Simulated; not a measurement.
# Ca₂As₃: from a trial structure to a relaxed crystal

All numbers below come from an electronic-structure code, DFT PBE, scalar-relativistic, plane waves, PAW. Cutoff 420 eV, Γ-centred k mesh, Gaussian smearing, no spin polarisation in the final step.

Ca₂As₃ was placed on the A-type sesquioxide structure type (P-3m1, No. 164), with Ca in place of La, As in place of O, at a guessed volume.

```yaml
crystal:
  lattice:
    - [4.41799, 0.00000, 0.00000]
    - [-2.20900, 3.82609, 0.00000]
    - [0.00000, 0.00000, 6.87368]
  atoms:
    - { symbol: Ca, position: [0.33333, 0.66667, 0.24500] }
    - { symbol: Ca, position: [0.66667, 0.33333, 0.75500] }
    - { symbol: As, position: [0.00000, 0.00000, 0.00000] }
    - { symbol: As, position: [0.33333, 0.66667, 0.64500] }
    - { symbol: As, position: [0.66667, 0.33333, 0.35500] }
```

Cell and atoms relax at zero pressure; the relaxation can't lower the symmetry of the start. After a coarse first stage the cell is made exact in the group found at 0.06 Å.

Formation energies are uncorrected and refer to the elements' standard structures at the same level.

**Question.** What does it relax into?

**Answer.** It keeps P-3m1 (No. 164), but not the shape of the type it started on. Conventional cell: a = 4.330 Å, c = 8.387 Å. Around Ca lie 3 As at 2.91 Å, 1 As at 3.12 Å and 3 As at 3.39 Å; around As on Wyckoff site a (1 atom of the primitive cell) lie 6 Ca at 2.91 Å; As on Wyckoff site d (2 atoms of the primitive cell) has 3 As at 2.63 Å, 1 Ca at 3.12 Å and 3 Ca at 3.39 Å.

```
Ca As
1.0
     4.32956    0.00000    0.00000
    -2.16478    3.74951    0.00000
     0.00000    0.00000    8.38705
Ca As
2 3
Direct
  0.33333 0.66667 0.17787
  0.66667 0.33333 0.82213
  0.00000 0.00000 0.00000
  0.33333 0.66667 0.54938
  0.66667 0.33333 0.45062
```

**Question.** What are its volume, energy, density and gap?

**Answer.** The volume per atom is 27.23 Å³ and the density is 3.72 g/cm³. The energy over the elements is -0.77 eV/atom. The gap on the 12×12×6 mesh is 0 eV (a metal).

The final run used a 12×12×6 mesh on its 5-atom cell and 0.10 eV smearing. For metals, differences of a few meV/atom aren't resolved. Symmetry constrained the relaxation, so the result can be a saddle point.

Cost: 3 runs of about 1.9 core-minutes in all, on Intel Xeon 6975P-C (Granite Rapids) (shared hosts).